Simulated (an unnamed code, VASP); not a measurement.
# Cross-check of Ti4Se (Se/Ti(0001)) between VASP and the unnamed code, part 3 of 3

One calculation is typed for both programs; each brings its own data sets. How far apart do they land? Of the first pair: The structure shown is the start of the unnamed-code relaxation below; VASP solves that cell, so the two are compared at the walk's first step.

VASP 6.6.1 and the unnamed code.

So far. Step 5 (unnamed code: relaxation, PBE): This is the run of step 2 again, met here at its other cell. Step 7 (Differences): The forces differ by 8.8 meV/Å r.m.s., which is 4.1 % of the r.m.s. force of 0.214 eV/Å (both taken over all components). Where the cell holds vacuum, a pressure given here is an average over it and none of the material.

**9. VASP: single point, PBE, relaxed atoms in a fixed cell, pair 3**

Level of this step: PBE, no spin polarisation; plane waves and PAW (Ti_sv, Se) (VASP).

The same cell, functional, mesh and smearing now go to VASP, with its own data sets.

Input file INCAR:

```
SYSTEM = Ti16Se
PREC = Accurate
ENCUT = 400
EDIFF = 1E-06
NELM = 120
ISMEAR = -1
SIGMA = 0.1
LREAL = .FALSE.
ALGO = Normal
GGA = PE
NBANDS = 122
LASPH = .TRUE.
LORBIT = 11
LWAVE = .FALSE.
LCHARG = .FALSE.
ISIF = 2
LDIPOL = .TRUE.
IDIPOL = 3
DIPOL = 0.5 0.5 0.47
LVHAR = .TRUE.
GGA_COMPAT = .FALSE.
NELMDL = -8
KPAR = 4
```

Input file POSCAR:

```
Ti16Se
1.0
    5.9000000000      0.0000000000      0.0000000000
    2.9500000000      5.1095498824      0.0000000000
    0.0000000000      0.0000000000     27.2486426609
Ti Se
16 1
Direct
    0.3333333334      0.3333333334      0.3302916814
    0.0000000000      0.0000000000      0.4162519264
    0.3343691526      0.3343691526      0.5049974838
    0.9939344662      0.9939344662      0.5845177182
    0.3333333334      0.8333333334      0.3302916814
    0.0000000000      0.5000000000      0.4162519264
    0.3343691526      0.8312616949      0.5049974838
    0.9939344662      0.5121310676      0.5845177182
    0.8333333334      0.3333333334      0.3302916814
    0.5000000000      0.0000000000      0.4162519264
    0.8312616949      0.3343691526      0.5049974838
    0.5121310676      0.9939344662      0.5845177182
    0.8333333334      0.8333333334      0.3302916814
    0.5000000000      0.5000000000      0.4162519264
    0.8333333334      0.8333333334      0.5017826995
    0.5000000000      0.5000000000      0.5863179686
    0.1666666667      0.1666666667      0.6525844653
```

Input file KPOINTS:

```
Automatic mesh
0
Gamma
6 6 1
0 0 0
```

PAW data sets: Ti_sv and Se (PBE family, release 64).

The run is started by

```bash
$ mpirun -np 4 vasp_std
```

Numbers of over 12 decimals in the logs are rounded to 6 here.

The program printed:

```text
[banner, memory and clock lines left out]
running    4 mpi-ranks, on    1 nodes
[...]
|                                                                             |
|               ----> ADVICE to this user running VASP <----                  |
|                                                                             |
|     You have a (more or less) 'large supercell' and for larger cells it     |
|     might be more efficient to use real-space projection operators.         |
|     Therefore, try LREAL= Auto in the INCAR file.                           |
|     Mind: For very accurate calculation, you might also keep the            |
|     reciprocal projection scheme (i.e. LREAL=.FALSE.).                      |
|                                                                             |

 LDA part: xc-table for (Slater+PW92), standard interpolation
 POSCAR, INCAR and KPOINTS ok, starting setup
[...]
entering main loop
       N       E                     dE             d eps       ncg     rms          rms(c)
DAV:   1     0.231266111163E+04    0.23127E+04   -0.95968E+04  2092   0.138E+03
DAV:   2     0.207246552589E+03   -0.21054E+04   -0.20552E+04  1846   0.486E+02
DAV:   3    -0.752930641561E+02   -0.28254E+03   -0.27428E+03  2630   0.161E+02
DAV:   4    -0.138895620913E+03   -0.63603E+02   -0.62711E+02  2448   0.610E+01
[...]
DAV:  40    -0.124854341622E+03   -0.14725E-05   -0.29316E-07  1088   0.176E-03    0.140E-03
DAV:  41    -0.124854342645E+03   -0.10233E-05   -0.18202E-07  1064   0.116E-03    0.137E-03
DAV:  42    -0.124854343531E+03   -0.88582E-06   -0.12278E-07  1064   0.919E-04
   1 F= -.12485434E+03 E0= -.12436703E+03  d E =-.974627E+00
```

OUTCAR, selected parts (step 9):

```text
  Total       -6.2970716     -6.2970716     -7.1547825      0.0000000      0.0000000      0.0000000
  in kB      -12.2820168    -12.2820168    -13.9549244      0.0000000      0.0000000      0.0000000
  external PRESSURE =     -12.8396527 kB  Pullay stress =       0.0000000 kB

 POSITION                                       TOTAL-FORCE (eV/Angst)
 -----------------------------------------------------------------------------------
      2.95000      1.70318      9.00000        -0.005995     -0.003461      0.604753
      0.00000      0.00000     11.34230         0.058671      0.033874     -0.614743
      2.95917      1.70848     13.76050         0.002437      0.001407     -0.008696
      8.79632      5.07856     15.92731        -0.008568     -0.004947     -0.006189
      4.42500      4.25796      9.00000         0.000000      0.006923      0.604753
      1.47500      2.55477     11.34230         0.000000     -0.067747     -0.614743
      4.42500      4.24737     13.76050         0.000000     -0.002814     -0.008696
      7.37500      2.61676     15.92731         0.000000      0.009894     -0.006189
      5.90000      1.70318      9.00000         0.005995     -0.003461      0.604753
      2.95000      0.00000     11.34230        -0.058671      0.033874     -0.614743
      5.89083      1.70848     13.76050        -0.002437      0.001407     -0.008696
      5.95368      5.07856     15.92731         0.008568     -0.004947     -0.006189
      7.37500      4.25796      9.00000         0.000000     -0.000000      0.579655
      4.42500      2.55477     11.34230         0.000000     -0.000000     -0.518365
[...]
-----------------------------------------------------------------------------------
    total drift:                               -0.000000     -0.000000     -0.005460

  FREE ENERGIE OF THE ION-ELECTRON SYSTEM (eV)
  ---------------------------------------------------
  free  energy   TOTEN  =      -124.8543435313 eV

  energy  without entropy=     -123.8797167956  energy(sigma->0) =     -124.36703016

[... 3 further parts left out ...]
[key lines of the parts left out:]
E-fermi :   0.1618
```

**10. Comparison**

What differs besides the data sets and the points named for the pairs above, as far as they apply: the data sets hold 208 valence electrons in the unnamed code (on its default PAW (the set named soft_2) files) and 198 in VASP. Total energies have different zeros and are not compared.

Compared:

```
                                   quantity  unnamed  VASP  difference
 work function, lower of the two faces (eV)    4.41  4.41        0.00
work function, higher of the two faces (eV)    4.71  4.71        0.00
```

Forces on 10 of the 17 atoms, those with the largest forces and the largest differences (eV/Å; atoms numbered as in POSCAR):

```
atom        unnamed x, y, z           VASP x, y, z
 Ti1  -0.006, -0.003, 0.598  -0.006, -0.003, 0.605
 Ti2   0.059, 0.034, -0.615   0.059, 0.034, -0.615
 Ti5    0.000, 0.007, 0.598    0.000, 0.007, 0.605
 Ti6  0.000, -0.068, -0.615  0.000, -0.068, -0.615
 Ti8    0.000, 0.001, 0.001   0.000, 0.010, -0.006
 Ti9   0.006, -0.003, 0.598   0.006, -0.003, 0.605
Ti10  -0.059, 0.034, -0.615  -0.059, 0.034, -0.615
Ti12    0.001, 0.000, 0.001  0.009, -0.005, -0.006
Ti13    0.000, 0.000, 0.572    0.000, 0.000, 0.580
Se17    0.000, 0.000, 0.001    0.000, 0.000, 0.020
```

The forces differ by 4.8 meV/Å r.m.s., which is 2.0 % of the r.m.s. force of 0.236 eV/Å (both taken over all components). Where the cell holds vacuum, a pressure given here is an average over it and none of the material.

**11. What came out**

```json
{"r.m.s. force difference (single point, PBE, start cell, pair 1)": "0.61 % of the r.m.s. force", "r.m.s. force difference (single point, PBE, relaxed atoms in a fixed cell, pair 2)": "4.1 % of the r.m.s. force", "r.m.s. force difference (single point, PBE, relaxed atoms in a fixed cell, pair 3)": "2.0 % of the r.m.s. force"}
```

**Reading.** The r.m.s. force difference is 4.1 % of the r.m.s. force (single point, PBE, relaxed atoms in a fixed cell, pair 2), beyond the 3 % picked in this series as the mark of a large difference. The data sets hold unlike numbers of valence electrons (64 in the unnamed code and 54 in VASP and 208 in the unnamed code and 198 in VASP), so part of the differences may come from the potentials. 1 further pair of this series is not shown here. How closely two codes agree says nothing of how well the functional describes the real material.

[Lines on the potential files, build, host, timing and source positions are cut from VASP's logs without a mark.]

[Logs are printed without paths, hosts, clocks, repeated set-up lines and the standing remarks that a program may print on its own settings, such as how far it seeks lower states.]

[Hosts, paths, dates, database ids (printed as entryN), source tags and the programs' standing remarks are cut or masked in the printed files.]

[VASP runs that did not converge can be left out without a line of their own.]
